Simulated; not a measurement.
# Ga2S3: ³³S NMR of the central transition

Cell: a structure deposited in the COD, ions relaxed with PBE at fixed cell.

```cif
data_Ga2S3
_symmetry_space_group_name_H-M 'Cc'
_symmetry_Int_Tables_number 9
_cell_length_a 11.1070
_cell_length_b 6.3950
_cell_length_c 7.0210
_cell_angle_alpha 90.000
_cell_angle_beta 121.170
_cell_angle_gamma 90.000
loop_
_atom_site_label
_atom_site_type_symbol
_atom_site_symmetry_multiplicity
_atom_site_Wyckoff_symbol
_atom_site_fract_x
_atom_site_fract_y
_atom_site_fract_z
Ga1 Ga 4 a 0.5415 0.9028 0.1242
Ga3 Ga 4 a 0.2001 0.9322 0.1158
S5 S 4 a 0.4923 0.5843 0.9804
S7 S 4 a 0.3385 0.9012 0.5026
S9 S 4 a 0.6770 0.0818 0.0098
```

One atom of each set is listed; the run and its k-mesh use a cell of 10 atoms with edges of 6.41, 6.41, 7.02 Å.

The numbers come from a DFT calculation (LDA, plane waves and PAW, scalar-relativistic, 420 eV cutoff, Γ-centred 8×8×7 k-points, Fermi–Dirac smearing 0.02 eV).

³³S has I = 3/2 and Q = -69.40 mb (Pyykkö 2018); at 28.2 T its Larmor frequency is ν₀ = 92.3 MHz. Only the quadrupole interaction is simulated: positions count from each site's isotropic chemical shift, and shift anisotropy, dipolar and J coupling are left out.

(1) What does the ³³S spectrum (static powder) show for each site?

Answers

(1) 

```csv
site,first shell,C_Q (MHz),η,P_Q (MHz),δ_QIS (ppm),breadth (kHz)
S5,"2 Ga at 2.21 Å, angle 105°",25.9,0.48,26.8,-2116,1354
S7,3 Ga at 2.32–2.34 Å,15.7,0.11,15.7,-723,379
S9,3 Ga at 2.32–2.34 Å,16.0,0.05,16.0,-752,376
```

δ_QIS = −(ν_Q²/30ν₀²)[I(I+1) − 3/4](1 + η²/3) × 10⁶ ppm with ν_Q = 3|C_Q|/[2I(2I−1)]; it falls as 1/B₀² in ppm, and the breadth as 1/B₀ in kHz.

At S7 and S9 V_zz stands upright on the plane through its three neighbours (within 2°) in each case. At S5 V_zz stands upright on the plane of its two bonds (within 1°).

The largest force is 0.3 eV/Å, so the atoms aren't at the calculated equilibrium and relaxing them would move these values.

The run took 49 s of wall time (3.1 min of CPU time) and 1.3 GiB at its peak, on 4 threads of Intel Xeon Platinum 8488C (Sapphire Rapids) (x86_64; 16 cores open to the job, memory cap 8.0 GiB, no GPU), a shared host with a load of 0.6 a core.
